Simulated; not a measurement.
**What DFT gives for BeBr$_{2}$**

```
CELL_PARAMETERS angstrom
0.00000 0.00000 5.57105
5.63287 0.00000 0.00000
2.81644 5.22626 -2.78553
ATOMIC_POSITIONS crystal
Br 0.11171 0.09529 0.22342
Br 0.88829 0.90471 0.77658
Br 0.38829 0.31871 0.77658
Br 0.61171 0.68129 0.22342
Be 0.25000 0.00000 0.00000
Be 0.75000 0.00000 0.00000
```

Single point with r2SCAN, no spin polarisation. Cutoff 500 eV, PAW datasets, 5×5×5 Γ-centred k mesh, fermi-dirac filling (width 0.1 eV).

Problem. Which atom feels the largest force, and which way?

Solution. The largest is on Br1 (and as large on other atoms): 0.54 eV/Å, components (0.38, 0.38, 0.00). It makes 140° with the line to a nearest neighbour, Be5 at 2.16 Å, pointing away from it.

Problem. What is the formation energy?

Solution. -1.15 eV an atom against the elements' usual phases (free molecules for gases, crystals otherwise, with no correction for O₂ or N₂), so it is bound against them; other compounds may still compete. Relaxing would lower it.

Problem. Which element gives electrons and which takes them?

Solution. Bader charges in e: Be +1.69, Br -0.84. In the mean Be gives up most and Br takes most.

Problem. Is the cell too large or too small?

Solution. The pressure is 1.8 GPa (compression positive), so with the atoms held at these fractions the cell would first expand.

Problem. Is there a gap, and of what kind?

Solution. The gap is 6.12 eV, indirect (the least direct gap found is 6.34 eV).

Origin: a known structure type with other elements, at an estimated volume, so it need not be a known compound.

The run behind this (6 atoms in its input) took 1.7 min (wall time) on one thread (processor not recorded). The program was a development build.
